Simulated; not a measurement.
# Cd2SnBi2Cl2O4: reading a single point

```
CELL_PARAMETERS angstrom
7.93050 0.01441 -0.01952
0.00786 4.31230 0.00306
-1.28103 0.00209 6.19430
ATOMIC_POSITIONS crystal
O 0.86705 0.25993 0.49957
O 0.12847 0.75828 0.46831
O 0.40082 0.23280 0.54592
O 0.59727 0.76016 0.44914
Cl 0.82234 0.75199 0.03480
Cl 0.16935 0.23932 0.95897
Cd 0.91742 0.76400 0.66537
Cd 0.09367 0.24701 0.33172
Bi 0.58654 0.26543 0.31242
Bi 0.41052 0.75042 0.69035
Sn 0.33958 0.70884 0.14793
```

Single point with r2SCAN, no spin polarisation. Cutoff 500 eV, PAW datasets, 3×4×3 (shifted by 0.5, 0.5, 0.5 steps) k mesh, fermi-dirac filling (width 0.1 eV).

Task: Is the cell too large or too small?

Result: The pressure is 1.6 GPa (compression positive), so with the atoms held at these fractions the cell would first expand; the forces are large, so a full relaxation may end otherwise. The principal stresses -1.0, 2.1, 3.7 GPa differ, so its shape would change too.

Task: Which atom feels the largest force, and which way?

Result: The largest is on Bi9: 3.57 eV/Å, components (2.96, -1.00, 1.72). It makes 109° with the line to a nearest neighbour, O3 at 2.29 Å.

Task: Is it stable against the elements?

Result: -0.78 eV an atom against the elements' usual phases (free molecules for gases, crystals otherwise, with no correction for O₂ or N₂), so it is bound against them; other compounds may still compete. Relaxing would lower it.

Task: What happens at the Fermi level?

Result: It is a metal on this mesh, though the bands barely overlap, with about 3.9 states/eV a cell as the mean within 0.25 eV of the Fermi level, mostly Sn p (39 %), O p (20 %) and Bi p (19 %).

Task: Which element gives electrons and which takes them?

Result: Bader charges in e: Cd +1.23, Sn +0.59, Bi +1.54, Cl -0.70, O -1.21 to -1.15. In the mean Bi gives up most and O takes most.

Origin: a cell with a point defect, so it need not be a known compound. Caveats: many states at the Fermi level without spin polarisation, so a magnetic state may lie lower; the k mesh is coarse if the cell is a metal; atoms or cell far from equilibrium.

Run time: the run behind this (11 atoms in its input) took 2.4 min (wall time) on 2 threads (processor not recorded). The program was a development build.
